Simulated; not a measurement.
Method: DFT PBE, scalar-relativistic, plane waves, PAW. All cells share a 420 eV cutoff and Γ-centred k meshes spaced at most about 0.3 Å⁻¹ (about 0.25 or finer for metals, 2π included). No spin polarisation.

These are static total energies at zero pressure.

**Question.** Order these relaxed structures of Be2Cd2O by energy, lowest first, with the energy over the lowest of them.
A.

```xyz
5
Lattice="-2.0847 2.0847 6.3451 2.0847 -2.0847 6.3451 2.0847 2.0847 -6.3451" Properties=species:S:1:pos:R:3 pbc="T T T"
Be    0.0000    0.0000    1.4203
Be    0.0000    0.0000   11.2698
Cd    2.0847    0.0000    3.1725
Cd    0.0000    2.0847    3.1725
O     0.0000    0.0000    0.0000
```

B.

```xyz
5
Lattice="-2.3754 2.3754 4.8130 2.3754 -2.3754 4.8130 2.3754 2.3754 -4.8130" Properties=species:S:1:pos:R:3 pbc="T T T"
Be    0.0000    0.0000    1.4467
Be    0.0000    0.0000    8.1794
Cd    0.0000    2.3754    2.4065
Cd    2.3754    0.0000    2.4065
O     0.0000    0.0000    0.0000
```

C.

```xyz
5
Lattice="-1.5283 1.5283 8.5604 1.5283 -1.5283 8.5604 1.5283 1.5283 -8.5604" Properties=species:S:1:pos:R:3 pbc="T T T"
Be    0.0000    0.0000    1.4156
Be    0.0000    0.0000   15.7052
Cd    0.0000    0.0000   11.6106
Cd    0.0000    0.0000    5.5102
O     0.0000    0.0000    0.0000
```

D.

```xyz
5
Lattice="3.4139 0.0000 0.0000 -1.7070 2.9565 0.0000 0.0000 0.0000 7.1164" Properties=species:S:1:pos:R:3 pbc="T T T"
Be    0.0000    1.9710    3.9703
Be    1.7070    0.9855    3.1461
Cd    0.0000    1.9710    1.4012
Cd    1.7070    0.9855    5.7152
O     0.0000    0.0000    0.0000
```

**Answer.** C (0 meV/atom), A (88 meV/atom), B (130 meV/atom), D (585 meV/atom). Forms: C I4/mmm; A I4/mmm; B I4/mmm; D P-3m1. Counting Be or Cd atoms around O (for each partner element, those within 1.25 times its shortest distance or 1.15 times the sum of covalent radii, where it is the nearest in units of that sum or under 1.3): C has O 2; A has O 2; B has O 2; D has O 6. All come from invented guesses.

Cells relaxed within their symmetry can be saddle points. Some types were kept out of the candidates beforehand, so the set may lack a known form.
